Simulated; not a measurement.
Input

```yaml
crystal:
  lattice:
    - [2.6253412809, 0.0, 0.0]
    - [0.0, 2.6253412809, 0.0]
    - [0.0, 0.0, 2.6253412809]
  atoms:
    - { symbol: Re, position: [0.0, 0.0, 0.0] }
hamiltonian:
  xc: rpbe
  pseudopotentials:
    kind: paw
    paw:
      Re: "pseudopotentials/Re.paw"
basis:
  ecutwfc: 420
  fft_grid_basis: typed
kpoints:
  mp_grid: { grid: [14, 14, 14], shift: [0, 0, 0] }
magnetization:
  spin_polarized: false
scf:
  occupations: { method: fermi_dirac, width: 0.1 }
  lower_state_search: "off"
output:
  stress: true
```

Output

```
Engine: dft, aarch64-unknown-linux-gnu
Pseudopotentials: kind: paw
Pseudopotential: Re, paw, valence charge 15, recommended cutoff 420 eV (normal) 
Functional definition: RPBE
  parameter kappa = 0.804
  parameter beta = 0.06672455060314922
  exchange = rpbe_x(kappa = kappa, mu = beta*pi^2/3)
  correlation = pbe_c(beta = beta)
Crystal: 1 atoms, lattice volume = 18.095 Å³
Basis set: ecut = 420 eV, 365 PW (Γ)
Bands: 12, of which v1, the nominal top of the filled ones, is band 8 counted from 1 (7 counted from 0)
Symmetry: 48 space group operations
Space group: Pm-3m (ITA 221), of the structure as read, at distance tolerance 2.6e-5 Å
k-points: 120 of 2744
Non-local potential: Re, projectors of the file, l = 0: 3, l = 1: 2, l = 2: 2, l = 3: 1
PAW form: soft (Blöchl's): semilocal exchange-correlation on the pseudo side does not see the compensation charge
PAW frozen core: Re, regenerated for the run's functional, and the local potential with it (the file was generated under x = pbe(κ = 0.804, μ = 0.2195149727645171), c = pbe(β = 0.06672455060314922))
PAW one-centre angular grid: Re, 590 points (default); XC on 64 Gauss nodes
Initial density: superposition of atomic densities (neutral atoms: chi_scale 0, normalization atom), corrected by the library's trained network
Initial wavefunctions: pseudopotential atomic-orbital guess
Functional: x = rpbe, c = pbe(β = 0.06672455060314922)
SCF iter   1: F=—  HF=-10879.636909 eV  |F-HF|=—  |Δ(HF+E_count)|=         —  Δρ=3.84e-3  dr2=1.32e-3  ethr=1.77e-3  ⟨swp⟩=5.0  Hψ=7879  notcnv=0
SCF iter   2: F=—  HF=-10879.637260 eV  |F-HF|=—  |Δ(HF+E_count)|=   3.51e-4  Δρ=2.08e-3  dr2=3.23e-4  ethr=8.83e-6  ⟨swp⟩=1.5  Hψ=2593  notcnv=0
SCF iter   3: F=—  HF=-10879.637483 eV  |F-HF|=—  |Δ(HF+E_count)|=   2.22e-4  Δρ=2.49e-4  dr2=5.50e-6  ethr=2.15e-6  ⟨swp⟩=2.2  Hψ=1972  notcnv=0
SCF iter   4: F=—  HF=-10879.637484 eV  |F-HF|=—  |Δ(HF+E_count)|=   8.85e-7  Δρ=2.25e-5  dr2=1.92e-8  ethr=3.67e-8  ⟨swp⟩=2.0  Hψ=1870  notcnv=0
iter 5 did not close the SCF: its close was put off for the readings that it lacked (scf_convergence_deferred on its scf_iter line)
SCF iter   5: F=-10879.637484 eV  HF=-10879.637484 eV  |F-HF|=7.28e-11  |Δ(HF+E_count)|=   2.97e-8  Δρ=2.13e-6  dr2=4.10e-10  ethr=1.28e-10  ⟨swp⟩=2.4  Hψ=2169  notcnv=0
SCF iter   6: F=-10879.637484 eV  HF=-10879.637484 eV  |F-HF|=3.64e-12  |Δ(HF+E_count)|=  1.00e-10  Δρ=2.51e-7  dr2=4.10e-12  ethr=2.73e-12  ⟨swp⟩=1.2  Hψ=4211  notcnv=0
SCF 1 converged in 6 iterations: F = -10879.637484 eV  dr2 = 4.10e-12
SCF converged after 6 iterations
Free energy (F): -10879.637484 eV
Harris-Foulkes:  -10879.637484 eV  (|F-HF|=3.64e-12)
Internal energy: -10879.594678 eV  (E = F + TS)
E sigma→0 (E₀):  -10879.616081 eV
Entropy (-TS):   -0.042805 eV (-42.805 meV/atom)
Fermi energy:    19.304077 eV
--- Per-component energies (eV) ---
  E_band       = -145.580723
  E_kinetic    = 536.598033
  E_local      = -995.221220  (includes V_loc(G=0)·N_el)
  E_nonlocal   = 50.581157
  E_hartree    = 353.134248
  E_xc         = -401.869795
  E_vxc        = -300.478370  (∫ρ·V_xc dr)
  E_paw        = -8672.051703  (= ΣΔE_a)
  E_vpaw       = -143.328706  (= ΣTr[D̂ρ^β])
  E_aug_tail   = -0.000076  (compensation charges beyond the density's cutoff)
  E_ewald      = -1750.747146
  E_core_change = -0.018175  (= ΣΔE_core)
  E_smearing   = -0.042805  (= −TS)
  E_closure    = -0.000000  (closes the sum)
  Σ components = -10879.637484   (vs F -10879.637484, Δ=0.00e0)
--- Stress (GPa, compression-positive) ---
       -9.474187      -0.000000       0.000000
       -0.000000      -9.474187       0.000000
        0.000000       0.000000      -9.474187
  P = ⅓ Tr σ = -9.4742 GPa (-94.742 kbar)
```

The RPBE equation of state behind this needed 0.93 s of wall time on 2 threads of Arm Neoverse V1. The host was shared, and the program was a development build.
